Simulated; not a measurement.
Fe started on a Li site in rocksalt LiCl, 64 atoms, charge +1

All numbers come from an electronic-structure code (PAW, plane waves, no spin–orbit coupling) at the single k point (¼, ¼, ¼) without its symmetry partners. The atoms were relaxed with PBEsol in a fixed cell; other functionals are single points on those atoms unless said otherwise. The valence top and gap of the host come from its small cell on a dense mesh, with the band extrema sought between the mesh points, lined up by the mean potential, PBEsol gap 6.34 eV, HSE06 gap 7.95 eV. The charge correction uses an assumed dielectric constant of 11.

Cell: a = 10.133 Å, b = 10.133 Å, c = 10.133 Å, α = 90.00°, β = 90.00°, γ = 90.00°.

Nearest atoms after relaxation, from the placed atom (for vacancies from the middle of the vacant sites): Cl at 2.31 Å, Cl at 2.31 Å, Cl at 2.31 Å, Cl at 2.31 Å, Cl at 2.31 Å, Cl at 2.31 Å.

Chemical potentials μ are those of reference phases of the elements at zero temperature by the same functional (the usual solids, diamond for C, grey Sn, and the molecules H2, N2, O2, F2, Cl2, Br2 and S8).

```tsv
functional	E(defect) − E(host) − Σ nμ + q·E_VBM (eV)	monopole (eV)	alignment (eV)	formation energy at E_F = VBM (eV)	moment (μB)	wall time, shared host
PBEsol	1.74	0.18	0.26	2.18	0 (no spin)	5.7 s on NVIDIA GB300 (relaxation)
HSE06	0.11	0.18	0.27	0.56	0 (no spin)	20 s on NVIDIA GB300
```

(1) How does the monopole term follow by hand for this cubic cell?

HSE06 one-electron levels near the gap (the ten most localised at most), from the host's valence top, not corrected for the charge's images:

```csv
level (eV),spin,filling,atoms sharing it,element of the atom with most weight
-0.24,both,2.00,29.6,spread
-0.24,both,2.00,29.6,spread
-0.22,both,2.00,31.7,spread
-0.16,both,2.00,36.1,spread
-0.16,both,2.00,36.1,spread
1.09,both,2.00,1.5,Fe
1.09,both,2.00,1.5,Fe
1.09,both,2.00,1.5,Fe
5.75,both,0.00,1.8,Fe
5.75,both,0.00,1.8,Fe
```

All elements are taken at their own reference at once; growth conditions shift these energies, within the limits that competing phases set.

The runs had no spin; a d shell or close levels can favour a state with a moment.

One k point and a cell of this size can leave errors of several tenths of an eV in such numbers.

## Answers

(1) q²·α·e²/(4πε₀)/(2εL) with the Madelung constant α = 2.837 and e²/4πε₀ = 14.40 eV·Å: 1 × 2.837 × 14.40 / (2 × 11 × 10.133) = 0.18 eV.
